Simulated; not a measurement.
# Two states of EuAgP

```xyz
6
Lattice="2.3059 3.9061 -0.1087 -2.1181 3.7976 0.0575 -0.3048 -0.0542 8.3791" Properties=species:S:1:pos:R:3 pbc="T T T"
Eu   -0.2060    2.3780    6.0834
Ag   -0.3612    4.9873    2.0030
P    -0.1172    2.6236    2.2350
P     0.0849    5.0558    6.3737
Ag    1.6192    3.9515    7.9333
Eu    1.9984    3.9224    3.9694
```

Level: r2SCAN, with U_eff = 6.73 eV on Eu f (all-electron-ortho-atomic projectors); 500 eV; 5×5×2 (shifted by 0.5, 0.5, 0.5 steps) mesh; fermi-dirac occupations (width 0.0345 eV); the program, fixed geometry.

State A: Eu1 up, Eu6 down (collinear spin). State B: Eu1 up, Eu6 up (collinear spin).

Question: Compare the two self-consistent states.

Answer: State B is lower by 8.9 meV an atom at zero smearing.

```tsv
state	free energy (meV/atom)	largest moment in a small sphere (μB)	net moment (μB/cell)	gap on mesh (eV)	pressure (GPa)	largest force (eV/Å)
A	8.9	6.92	0.00	0.72	6.5	3.31
B	0.0	6.95	14.00	0.59	6.4	3.30
```

Origin: a cell with a point defect, so it need not be a known compound. Caveats: an odd or shifted mesh can miss the band edges, so this level's true gap may be smaller; atoms or cell far from equilibrium.

Of two timed runs behind this (inputs of 6 atoms), the shorter took 3 min of wall time and the longer 3.2 min, on 2 threads (processor not recorded). The program was a development build.
